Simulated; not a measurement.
**SiSn₅ polymorphs, one row open**

These are results of DFT PBE, scalar-relativistic, plane waves, PAW, not measurements. All cells share a 420 eV cutoff and Γ-centred k meshes spaced about 0.3 Å⁻¹ or finer (0.25 for metals, 2π included). No spin polarisation.

Temperature and zero-point effects are left out. Rows are sorted by volume; energies count from the lowest form computed. Coordination counts Sn atoms around Si (those within 1.25 times the shortest such distance or 1.15 times the sum of covalent radii; the shortest distance is added where it is long for a bond). The table shows 5 of 6 forms computed.

```csv
row,form,source,atoms,coordination,V (Å³/atom),gap on mesh (eV),ΔE (meV/atom)
1,P-62m,invented,6,Si 12 from 3.3 Å,25.9,0,109
2,I-4m2,invented,6,Si 6 from 3.0 Å,26.4,0,62
3,P6/mmm,invented,6,Si 8 from 3.0 Å,26.4,0,57
4,R-3m,invented,6,Si 6,27.0,0,?
5,P-3m1,invented,12,Si 1,33.9,0,0
```

The cell of row 4:

```
Si Sn
1.0
     3.36387    1.94213    4.12835
    -3.36387    1.94213    4.12835
     0.00000   -3.88427    4.12835
Si Sn
1 5
Cartesian
  0.0000 0.0000 6.1925
  0.0000 1.9421 4.1284
  -1.6819 -0.9711 4.1284
  1.6819 -0.9711 4.1284
  0.0000 0.0000 1.5419
  0.0000 0.0000 10.8431
```

**Question.** Estimate the missing energy, and say where the row ranks.

**Answer.** 144 meV/atom, which puts it above row 1, the highest in the table. Counting Sn atoms around Si, row 4 has Si 6 and the lowest form (row 5) has Si 1.

An observed structure of this formula, if there is one, may be missing.

The zero gap of P-3m1 may come from the functional, which often closes small gaps. Cells relaxed within their symmetry can be saddle points. Some candidate types were left out of the draw beforehand, so a known form may be missing.

Wall times, where recorded: PBE cell relaxation (12 runs, 6 to 12 atoms), 4.1 s to 2.1 min each on one thread; PBE phonon run, 43 min on 3 threads. They ran on AMD EPYC 9R45 (Zen 5). Launch command of the longest: `dft run input.yaml --threads 3 --pin off --max-ram 7680MiB --backend cpu --events-out ev --progress --plain --runs-dir out`. The times give a sense of scale, and aren't a controlled comparison. The hosts were shared, and the program was a development build.
